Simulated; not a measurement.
**Nb, hcp: geometry optimisation**

All numbers below come from DFT, r2SCAN, plane waves (500 eV) with PAW, scalar-relativistic. (PAW data from PBE, frozen cores regenerated.)

k-point mesh 12×12×7, Fermi-Dirac smearing 0.1 eV, no spin polarisation. Cell and atoms relax.

Starting structure:

```yaml
crystal:
  lattice:
    - [2.9403180252, 0.0, 0.0]
    - [-1.4701590126, 2.546390105, 0.0]
    - [0.0, 0.0, 4.8015393351]
  atoms:
    - { symbol: Nb, position: [0.3333333333, 0.6666666667, 0.25] }
    - { symbol: Nb, position: [0.6666666667, 0.3333333333, 0.75] }
hamiltonian:
  xc: r2scan
  pseudopotentials:
    kind: paw
    paw:
      Nb: "pseudopotentials/Nb.paw"
basis:
  ecutwfc: 500
  fft_grid_basis: typed
kpoints:
  mp_grid: { grid: [12, 12, 7], shift: [0, 0, 0] }
magnetization:
  spin_polarized: false
scf:
  occupations: { method: fermi_dirac, width: 0.1 }
relax:
  max_steps: 60
  f_tol: 0.01
  cell: {}
```

Q: What cell does the relaxation end in?

A: P6_3/mmc with a = 2.861 Å, c = 5.244 Å (c/a = 1.833); 18.59 Å³ per atom against 17.98 at the start (3.4 %).

Q: How much energy does the relaxation gain?

A: 75.8 meV per atom.

Time and hardware: the r2SCAN relaxation behind this (2 atoms in its input) needed 70 s (wall time) on one thread of Intel Xeon Platinum 8259CL (Skylake/Cascade Lake). Command: `dft run input.yaml --threads 1 --pin off --max-ram 3584MiB --backend cpu --events-out ev --progress --plain --runs-dir out`. The host was shared with other jobs. The program was a development build.
